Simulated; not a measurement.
The cell is CaClBr as a Janus 2H monolayer; cell and atoms were relaxed with r2SCAN. In-plane lattice: a = 3.993 Å, b = 3.993 Å, γ = 120.0°; thickness between the outer nuclei 3.36 Å. Ca is surrounded by 3 Cl at 2.79 Å and 3 Br at 2.92 Å; Cl is surrounded by 3 Ca at 2.79 Å; Br is surrounded by 3 Ca at 2.92 Å.

```cif
data_structure
_symmetry_space_group_name_H-M 'P 1'
_symmetry_Int_Tables_number 1
_cell_length_a 3.9927
_cell_length_b 3.9927
_cell_length_c 30.9239
_cell_angle_alpha 90.000
_cell_angle_beta 90.000
_cell_angle_gamma 120.000
_cell_volume 426.93
loop_
_atom_site_label
_atom_site_type_symbol
_atom_site_fract_x
_atom_site_fract_y
_atom_site_fract_z
_atom_site_occupancy
Ca1 Ca 0.33333 0.66667 0.29344 1
Cl1 Cl 0.66667 0.33333 0.34418 1
Br1 Br 0.66667 0.33333 0.23549 1
```
The sheet repeats along a and b alone.

The questions ask for values computed with a PAW code on this geometry. These are computed values for a non-magnetic cell that may be hypothetical; none is a measurement.

Q: What gap does PBE give, and where are the band edges?

A: PBE gives an indirect gap of 4.26 eV, from Γ to M; the least direct gap is 4.45 eV at M.

Q: What does LDA give for the gap (12×12×1 mesh)?

A: LDA gives an indirect gap of 4.04 eV, from Γ to M; the least direct gap is 4.23 eV at M. The gap differs by -0.22 eV from PBE's.

Q: How does the gap change from PBE to PBE+SOC (12×12×1)?

A: The PBE+SOC gap is indirect, 4.11 eV (Γ to M), below the direct gap of 4.39 eV at M. The gap differs by -0.15 eV from PBE's.

Q: Order these levels by the gap that they give, smallest first.
A. LDA
B. HSE06
C. PBE0
D. r2SCAN
E. PBE

A: A (4.04 eV), E (4.26 eV), D (4.70 eV), B (5.51 eV), C (6.24 eV).

Only the levels marked +SOC include spin-orbit coupling.

The meshes of the hybrids are coarse, so their gaps aren't converged to the digits shown.

For some runs the program warns that the potential is rough where the density is thin, which bears on empty states near the vacuum.

Run times: 8 timed runs behind this (inputs of 3 atoms) needed 13 s to 4.5 min of wall time each (median 44 s), on 4 threads of Intel Xeon at 2.5 GHz (Skylake/Cascade Lake). For example: LDA single point, 13 s; PBE band structure, 13 s; r2SCAN single point, 27 s; r2SCAN relaxation, 61 s; PBE0 single point, 4 min; HSE06 single point, 4.5 min. Launch command: `dft run input.yaml --threads 4 --pin off --max-ram 5529MiB --backend cpu --events-out ev --progress --plain --runs-dir out`. This isn't a like-for-like benchmark. The hosts were shared, and the program was a development build.
